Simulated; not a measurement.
A free-standing Janus 1T monolayer of BiTeBr was relaxed with 5 functionals, cell and atoms free, the symmetry of the start kept (meshes: PBE 6×6×1, r2SCAN 6×6×1, PBEsol 6×6×1, LDA 6×6×1, HSE06 6×6×1). Spin-unpolarised throughout. Whether this structure exists isn't addressed.

The LDA result:
```
CELL_PARAMETERS angstrom
4.21751 0.00000 0.00000
-2.10875 3.65247 0.00000
0.00000 0.00000 30.52733
ATOMIC_POSITIONS crystal
Bi 0.00000 0.00000 0.29527
Te 0.33333 0.66667 0.35241
Br 0.66667 0.33333 0.23678
```
Periodic in the plane only; c spans the vacuum.

The sheet's in-plane cell has a = 4.218 Å, b = 4.218 Å (γ = 120.0°), and its outermost atoms lie 3.53 Å apart along the normal. Bi has 3 Te at 3.00 Å and 3 Br at 3.02 Å; Te has 3 Bi at 3.00 Å; Br has 3 Bi at 3.02 Å.

Question: How does the cell change with HSE06?

Answer: a = 4.316 Å; the area differs by +4.7 % from LDA's. Around Bi lie 3 Te at 3.03 Å and 3 Br at 3.07 Å; around Te lie 3 Bi at 3.03 Å; around Br lie 3 Bi at 3.07 Å.

Question: How does the cell change with PBEsol?

Answer: a = 4.263 Å; the area differs by +2.2 % from LDA's. Bi has 3 Te at 3.02 Å and 3 Br at 3.05 Å; Te has 3 Bi at 3.02 Å; Br has 3 Bi at 3.05 Å.

Question: Held at the r2SCAN cell, what mean stress do LDA and PBE find, and does its sign point to their own minimum?

Answer: Yes. LDA -1.59 N/m, and its relaxed area is -4.7 % from r2SCAN's; PBE +0.49 N/m, and its relaxed area is +1.3 % from r2SCAN's. Compression counts positive, so a positive stress asks for a larger cell.

Wall-clock times with 3 atoms in the input: LDA single point, 9.3 s; PBE band structure, 13 s; PBEsol relaxation, 14 s; PBE relaxation, 16 s; LDA relaxation, 18 s; r2SCAN relaxation, 37 s; HSE06 relaxation, 8.9 min. They ran on 4 threads of Arm Neoverse V1. The times give a sense of scale, and aren't a controlled comparison. The hosts were shared, and the program was a development build.
